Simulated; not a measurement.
## Relaxing WO₃ in the ReO3-type structure

Level of theory: DFT, PBE, scalar-relativistic, no spin polarisation; plane waves to 420 eV with PAW datasets, 8×8×8 k-mesh, Gaussian smearing of 0.05 eV. The datasets are the program's generated set soft_2.

The start was a prototype's sites filled with these elements. The Crystallography Open Database lists the compound in space groups P4/nmm, P4/ncc, P6/mmm, so this is a trial structure. The ideal cubic cell shuts out tilts of the octahedra, which such structures often take.

The start:

```
W O
1.0
     4.00000    0.00000    0.00000
     0.00000    4.00000    0.00000
     0.00000    0.00000    4.00000
W O
1 3
Direct
  0.00000 0.00000 0.00000
  0.50000 0.00000 0.00000
  0.00000 0.00000 0.50000
  0.00000 0.50000 0.00000
```

The first steps of the search for zero pressure:

| run | level | k-mesh | kind | V (Å³/atom) | P (GPa) | gap on the mesh (eV) |
| --- | --- | --- | --- | --- | --- | --- |
| 1 | PBE | 8×8×8 | fixed cell | 16.00 | -22.9 | 0.45 |
| 2 | PBE | 8×8×8 | fixed cell | 14.40 | -6.1 | 0.59 |

Question: At which volume does PBE reach zero pressure?

Answer: 14.00 Å³/atom, about 12.5 % under the start.

The steps that followed:

| run | level | k-mesh | kind | V (Å³/atom) | P (GPa) | E − E(final) (meV/atom) | gap on the mesh (eV) |
| --- | --- | --- | --- | --- | --- | --- | --- |
| 3 | PBE | 8×8×8 | fixed cell | 13.99 | 0.2 | 0.0 | 0.63 |
| 4 | PBE | 8×8×8 | fixed cell | 14.00 | 0.0 | 0.0 | 0.63 |

Cell and atoms are those of this level's equilibrium.

The final structure (symmetry read at 0.01 Å). It takes space group Pm-3m (No. 221, cubic). Conventional cell: a = 3.826 Å, b = 3.826 Å, c = 3.826 Å, α = 90.00°, β = 90.00°, γ = 90.00°. W (site symmetry m-3m) is surrounded by 6 O at 1.91 Å. O (site symmetry 4/mmm) is surrounded by 2 W at 1.91 Å. (Neighbours are counted to 15 % beyond the shortest distance.)

```json
{"atom": "W", "site": "1a", "symmetry": "m-3m", "x": "0.0000", "y": "0.0000", "z": "0.0000"}
{"atom": "O", "site": "3d", "symmetry": "4/mm.m", "x": "0.5000", "y": "0.0000", "z": "0.0000"}
```

- At the final geometry the gap, band path included, is 0.63 eV.
- The equation of state gives B0 = 233 GPa and B0′ = 4.6.
- The elastic tensor is positive definite (smallest eigenvalue 69 GPa).
- Against the elements' standard states, run alike and uncorrected, the formation energy is -2.14 eV/atom.

**Why it comes out so.**

Formal charges W⁶⁺, O²⁻ balance and leave closed shells on every ion, so a band insulator is expected, and the gap is 0.63 eV.

Kohn–Sham gaps of semilocal functionals lie under measured ones, often by a third or more. Spin–orbit coupling, which matters for such heavy elements, is left out. A displaced or strained copy of the relaxed cell lay 10.3 meV/atom lower, so the structure isn't a true minimum at this level.

Wall times with 4 atoms in the input, where recorded: PBE single point (13 runs), 0.98 to 21 s each; PBE elastic-constant run, 13 s. They ran on 2 threads of Arm Neoverse V2. Launch command: `dft run input.yaml --threads 2 --pin off --max-ram 2662MiB --backend cpu --events-out ev --progress --plain --runs-dir out`. Each time covers all that its run computed. The hosts were shared, and the program was a development build.
